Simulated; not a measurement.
All numbers below come from DFT PBE, scalar-relativistic, plane waves, PAW. All cells share a 420 eV cutoff and Γ-centred k meshes spaced at most about 0.3 Å⁻¹ (about 0.25 or finer for metals, 2π included). No spin polarisation.

Energies over the elements count from the elements' standard structures at the same level (N₂ as a molecule), with no fitted energy shifts.

All energies are static (0 K, no zero-point motion). The comparison covers the computed candidates alone. The zero gap may come from the functional, which often closes small gaps. The reference form of As is held partly by dispersion forces, which this level lacks.

A search for Ga3AsN2 gave 4 distinct relaxed structures. Coordination counts As or N atoms around Ga (for each partner element, those within 1.25 times its shortest distance or 1.15 times the sum of covalent radii, where it is the nearest in units of that sum or under 1.3; a plus sign parts groups by distance over the sum of covalent radii; a slash parts the counts of unlike sites). Cells relaxed within their symmetry can be saddle points.

Question: What is the best candidate for Ga3AsN2?

Answer: The one with As and N ordered on zinc blende sites, space group I-4m2 (No. 119), reached from: As and N ordered on zinc blende sites. It has a = 3.507 Å, c = 14.748 Å, 15.1 Å³/atom, no gap on the mesh. Ga on a site of symmetry -4m2 is surrounded by 4 N at 2.03 Å; Ga on a site of symmetry 2mm is surrounded by 2 N at 2.05 Å and 2 As at 2.38 Å; As is surrounded by 4 Ga at 2.38 Å; N is surrounded by 4 Ga at 2.03–2.05 Å. Its energy over the elements is −0.14 eV/atom. A negative formation energy is needed for stability but isn't enough: competing phases decide. An observed structure of this formula, if there is one, may be missing.

```
Ga As N
1.0
    -1.75337    1.75337    7.37411
     1.75337   -1.75337    7.37411
     1.75337    1.75337   -7.37411
Ga As N
3 1 2
Cartesian
  0.0000 0.0000 0.0000
  0.0000 0.0000 9.4553
  0.0000 0.0000 5.2929
  1.7534 0.0000 3.6871
  0.0000 1.7534 1.0190
  0.0000 1.7534 6.3552
```

Question: How much higher is the P-3m1 structure with 13.0 Å³/atom and coordination Ga 6 (reached from: As and N ordered on rock salt sites)?

Answer: 0.35 eV/atom. It has no gap on its mesh.

Question: How much higher is the I4/mmm structure with 13.5 Å³/atom and coordination Ga 2/4+2 (reached from: As and N ordered on rock salt sites)?

Answer: 0.55 eV/atom. It has no gap on its mesh.
